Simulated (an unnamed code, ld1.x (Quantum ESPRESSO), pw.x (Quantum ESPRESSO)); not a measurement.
## From atom to crystal: RRKJ potential for magnesium (Mg)

ld1.x (Quantum ESPRESSO) 7.5 input, shortened:

```
&input
   title='Mg', zed=12., rel=1, dft='PBESOL', iswitch=3,
   config='[Ne] 3s2 3p0 3d-2'
 /
 &inputp
   pseudotype=2, tm=.false., rho0=0.001, lloc=-2, rcloc=2.50,
   nlcc=.true., new_core_ps=.true., rcore=1.40
 /
3
3S  1  0   2.00   0.00  2.90  2.90  0.0
3P  2  1   0.00   0.00  3.00  3.00  0.0
3D  3  2  -2.00   0.25  3.20  3.20  0.0
 &test
   configts(1)='3s2 3p0'
 /
```

Atomic tests: cutoffs needed: 8 Ry and 10 Ry (the cutoffs (Ry, on a coarse ladder) from which the occupation-weighted sum of valence levels, in a spherical-Bessel basis at the reference potential, stays within 10 and 1 mRy of its value at 400 Ry); ghost test: no extra level below or beside the all-electron valence levels (s, p, d, f tested) (spherical-Bessel basis up to 400 Ry, 20 bohr box); largest excitation error: -19 meV (all-electron minus pseudo) for 3s0 3p2, out of 5 test configurations.

Crystal test: fcc Mg in pw.x 7.5, no spin, 13³ k-points, Fermi–Dirac smearing 0.01 Ry, cutoffs 50/200 Ry. The reference is all-electron LAPW (unnamed code) with the same functional, mesh and smearing; V0 and B0 come from Birch–Murnaghan fits to the pressures at five volumes. Errors are pseudo minus all-electron; Δ is the rms difference of the E(V) curves that follow from these fits, minima aligned, over ±6 % about the mean V0. Mesh and smearing are coarse, so the numbers serve the comparison and aren't converged zero-temperature values; the lattice is a test structure that the element need not adopt.

All-electron: a0 = 4.495 Å (V0 = 22.71 Å³/atom), B0 = 36.4 GPa.

**Question.** How far does the potential miss the all-electron equation of state?

**Answer.** mean pressure error (GPa): -0.34; a0 (Å): 4.481; a0 error (%): -0.31; B0 error (%): -0.3; Δ (meV/atom): 1.7. The largest radius (3.20 bohr) exceeds half the bond length (3.00 bohr), so the spheres overlap, which is one possible source of error among others.

```tsv
V (Å³/atom)	P all-electron (GPa)	P pseudo (GPa)
21.593	2.02	1.61
22.161	0.93	0.56
22.729	-0.03	-0.37
23.297	-0.89	-1.19
23.865	-1.64	-1.91
```

**Question.** At the middle volume, how do free energy and pressure move when the wave cutoff is lowered (ecutrho kept at four times it)?

**Answer.**

```json
{"cutoff (Ry)": "22", "shift of F (meV/atom)": "+1.4", "shift of P (GPa)": "-0.02"}
{"cutoff (Ry)": "30", "shift of F (meV/atom)": "+0.6", "shift of P (GPa)": "-0.00"}
{"cutoff (Ry)": "40", "shift of F (meV/atom)": "+0.1", "shift of P (GPa)": "+0.00"}
```

The run at the middle volume (84 k-points, 6 iterations) took about 5.7 s on one core of a shared host (Neoverse-V2, 96 threads, 742 GiB, load 24).
